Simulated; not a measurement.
# 5 guesses for ScSiTe₃ and where they end

Method: DFT PBE, scalar-relativistic, plane waves, PAW. All cells share a 420 eV cutoff and Γ-centred k meshes spaced at most about 0.3 Å⁻¹ (about 0.25 or finer for metals, 2π included). No spin polarisation in the final relaxations.

Each guess was relaxed in cell and atoms at zero pressure, within the symmetry of its start. These are static total energies at zero pressure. Coordination counts Si or Te atoms around Sc (for each partner element, those within 1.25 times its shortest distance or 1.15 times the sum of covalent radii, where it is the nearest in units of that sum or under 1.3; the shortest distance is added where it is long for a bond).

| guess | made from | start group | V start (Å³/atom) | end group | V end (Å³/atom) | coordination at the end | gap on mesh (eV) | E over the lowest end (meV/atom) |
| --- | --- | --- | --- | --- | --- | --- | --- | --- |
| 1 | YRh3C type | Pm-3m | 25.5 | Pm-3m (cubic perovskite) | 28.8 | Sc 12 from 3.7 Å | 0 | 302 |
| 2 | Y3InC type | Pm-3m | 29.8 | Pm-3m (cubic perovskite) | 33.4 | Sc 6 | 0 | 402 |
| 3 | random cell | Cmmm | 28.4 | Cmmm | 33.0 | Sc 4 | 0 | 417 |
| 4 | random cell | R3m | 28.1 | ? | ? | ? | ? | ? |
| 5 | LaSiPt3 type | P4mm | 27.2 | P4mm | 36.5 | Sc 4 | 0 | 0 |

Guess 4 as it starts:

```
CELL_PARAMETERS angstrom
3.22785 1.86360 3.89370
-3.22785 1.86360 3.89370
0.00000 -3.72720 3.89370
ATOMIC_POSITIONS crystal
Sc 0.11821 0.11821 0.11821
Si 0.51170 0.51170 0.51170
Te 0.86109 0.40666 0.86109
Te 0.86109 0.86109 0.40666
Te 0.40666 0.86109 0.86109
```

Question: Predict the end of this guess and its energy over the lowest end.

Answer: It ends in space group R3m (No. 160), with a = 7.661 Å, c = 8.710 Å, 29.5 Å³/atom and no gap; its coordination is Sc 4. It lies 152 meV/atom over the lowest end, above guess 5 and below guess 1. Counting Si or Te atoms around Sc, this end and the lowest (guess 5) both have Sc 4.

```yaml
crystal:
  lattice:
    - [3.83026, 2.21140, 2.90318]
    - [-3.83026, 2.21140, 2.90318]
    - [0.00000, -4.42281, 2.90318]
  atoms:
    - { symbol: Sc, position: [0.22909, 0.22909, 0.22909] }
    - { symbol: Si, position: [0.55198, 0.55198, 0.55198] }
    - { symbol: Te, position: [0.83812, 0.30142, 0.83812] }
    - { symbol: Te, position: [0.83812, 0.83812, 0.30142] }
    - { symbol: Te, position: [0.30142, 0.83812, 0.83812] }
```

The zero of energy is the elements' standard structures at the same level; no fitted shifts are applied.

Question: Is the lowest end bound against the elements?

Answer: Yes: its formation energy is −0.19 eV/atom. A negative formation energy is needed for stability but isn't enough: competing phases decide.

Weakly bound directions are ill-defined at this level, which has no dispersion term (P4mm), and this can change margins and order among such cells. These runs have no spin–orbit coupling, which can matter for Te. The reference form of Te is held partly by dispersion forces, which this level lacks. Cells relaxed within their symmetry can be saddle points. A lower structure may well exist outside this small set. Some structure types and database cells were kept out of the candidates from the start, so a known form may be missing.

Run times: 5 of the runs behind this (PBE cell relaxation; inputs of 5 atoms) took 35 s to 5.3 min of wall time each (median 86 s), on one thread of Arm Neoverse V2. Launch command: `dft run input.yaml --threads 1 --pin off --max-ram 2560MiB --backend cpu --events-out ev --progress --plain --runs-dir out`. The hosts were shared with other jobs. The program was a development build.
